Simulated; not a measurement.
A crystal relaxed with r2SCAN has space group Amm2 (No. 38) and a = 4.515 Å, b = 6.230 Å, c = 6.318 Å.

```csv
atom,site,x,y,z
B,2a,0.0000,0.0000,0.9395
Xx,4e,0.5000,0.2491,0.3163
Xx,2a,0.0000,0.0000,0.5524
N,4d,0.0000,0.2075,0.8613
N,2b,0.5000,0.0000,0.5674
N,2b,0.5000,0.5000,0.5854
```

r2SCAN gives an indirect gap of 0.81 eV, from Γ to B–Γ (0.67 of the way from B); the least direct gap is 0.86 eV at Γ. With HSE06 the gap is 1.56 eV and direct, at Γ. Meshes: r2SCAN 6×6×6, HSE06 4×4×4.

Question: Which element is Xx?
A. Y
B. Lu
C. Sc
D. La

Answer: C. Xx is Sc: Sc3BN4 as one 8-atom ordering (Amm2) on the wurtzite lattice (no longer in that coordination). Around B lie 2 N at 1.38 Å; around Sc lie 6 N at 2.13–2.31 Å; around Sc lie 6 N at 2.19–2.34 Å; around N lie 1 B at 1.38 Å and 4 Sc at 2.19–2.34 Å; around N lie 6 Sc at 2.22–2.26 Å; around N lie 4 Sc at 2.13–2.31 Å.

Note: simulated data, non-magnetic, for a generated structure that need not be the stable one.

The meshes of the hybrids are coarse, so their gaps aren't converged to the digits shown.

Cost: 6 timed runs behind this (inputs of 8 atoms) took 12 s to 4.9 min of wall time each (median 2.1 min), on 4 threads of Arm Neoverse V1. For example: r2SCAN single point, 23 s; HSE06 single point, 2.2 min; r2SCAN relaxation, 4.9 min. This isn't a like-for-like benchmark. The hosts were shared, and the program was a development build.
